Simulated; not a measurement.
Na2S (antifluorite), relaxed with r2SCAN in a PAW code. It is cubic, Fm-3m (No. 225); conventional cell a = 6.511 Å, 23.00 Å³ an atom. Around S lie 8 Na at 2.82 Å; around Na lie 4 S at 2.82 Å.

The axes x, y and z are those of this cell:
```
S Na
1.0
     0.00000    3.25543    3.25543
     3.25543    0.00000    3.25543
     3.25543    3.25543    0.00000
S Na
1 2
Direct
  0.00000 0.00000 0.00000
  0.25000 0.25000 0.25000
  0.75000 0.75000 0.75000
```

Unstrained: The PBE gap is direct at Γ: 2.534 eV. The r2SCAN gap is direct at Γ: 3.088 eV. The HSE06 gap is direct at Γ: 3.526 eV. Meshes: PBE 8×8×8, r2SCAN 8×8×8, HSE06 6×6×6. Strains are changes of length per length. After each strain the atoms were relaxed again with r2SCAN within the symmetry that the strain leaves, so tilts or polar shifts that break it weren't tested; points keep the names that they have in the unstrained zone. The values are computed, spin-unpolarised, and not measurements.

(1) One strain changed the r2SCAN stress by xx +1.06, yy +1.06, zz +1.06 GPa (compression positive) and the gap by +0.109 eV (PBE), +0.115 eV (r2SCAN), +0.121 eV (HSE06). Which kind of strain was it, and roughly how large?

(2) One strain changed the r2SCAN stress by xx -1.06, yy -1.06, zz -1.06, xy -0.45, xz -0.45, yz -0.45 GPa (compression positive) and the gap by -0.166 eV (PBE), -0.175 eV (r2SCAN), -0.180 eV (HSE06). Which kind of strain was it, and roughly how large?

(3) Estimate what uniaxial +3.65 % along x, other directions held does to the gap.

Results:

(1) Isotropic -1.07 % on every length. The pattern of the stress gives the kind; the size needs the stiffness, so it is an estimate.

(2) Uniaxial +3.93 % along [111], other directions held. The pattern of the stress gives the kind; the size needs the stiffness, so it is an estimate.

(3) PBE: the gap goes from 2.534 to 2.388 eV (-0.146 eV); least and direct gap lie within 0.04 eV, so its kind isn't settled; with r2SCAN the top three valence levels at Γ, degenerate before, become 2+1 from the top over 70 meV. r2SCAN: the gap goes from 3.088 to 2.936 eV (-0.152 eV); least and direct gap lie within 0.04 eV, so its kind isn't settled. HSE06: the gap goes from 3.526 to 3.367 eV (-0.159 eV). The r2SCAN energy rises by 5.3 meV an atom.

The splittings at Γ are without spin-orbit coupling, which regroups them where it is of like size or larger.

Wall time of the runs with 3 atoms in the input: PBE single point (4 runs), 1.4 to 2.6 s each; r2SCAN single point (4 runs), 3.3 to 9.8 s each; HSE06 single point (4 runs), 51 s to 1.9 min each. They ran on 2 to 4 threads of Arm Neoverse N1 (where recorded). The times give a sense of scale, and aren't a controlled comparison. Some hosts were shared, and the program was a development build.
